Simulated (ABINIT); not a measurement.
NbW:

```xyz
2
Lattice="0.0000 2.6793 2.6793 2.6793 0.0000 2.6793 2.6793 2.6793 0.0000" Properties=species:S:1:pos:R:3 pbc="T T T"
Nb    0.0000    0.0000    0.0000
W     2.6793    2.6793    2.6793
```

The cell was built by a generator and needn't be a form met in nature.

| Item | Value |
| --- | --- |
| Program | ABINIT 10.8.3 (patched build) |
| Task | single point |
| Functional | PBE |
| Potentials or basis | JTH PAW PBE v2.0 |
| Cutoff | 435 eV |
| k mesh | 9 × 9 × 9 |
| Occupations | fermi-dirac, width 0.05 eV |
| Spin | no spin polarisation |

On this cell: pressure -0.7 GPa; largest force zero by symmetry; band gap on the k mesh none (metal or under the smearing width).

The same run follows on a disturbed copy (atoms moved at random, drawn with an rms of 0.05 Å):

```xyz
2
Lattice="0.0000 2.6793 2.6793 2.6793 0.0000 2.6793 2.6793 2.6793 0.0000" Properties=species:S:1:pos:R:3 pbc="T T T"
Nb   -0.0117   -0.0114   -0.0289
W     2.6788    2.6770    2.6852
```

Question: What changes?

Answer: The energy (extrapolated to zero smearing) moves by +5.3 meV/atom; pressure -0.5 GPa; largest force 0.552 eV/Å; band gap on the k mesh none (metal or under the smearing width).

Forces in eV/Å, atoms in the order of the input:
```
Nb   0.164  0.134  0.509
W   -0.164 -0.134 -0.509
```

Stress tensor (GPa, compression positive):
```
-0.60  0.00 -0.01
 0.00 -0.60 -0.01
-0.01 -0.01 -0.39
```

Cost: of two timed runs behind this (PBE single point; inputs of 2 atoms), the shorter took 24 s of wall time and the longer 3.5 min, on one thread of Arm Neoverse V1. Launch command: `abinit run.abi > log 2>&1`. The hosts were shared with other jobs.
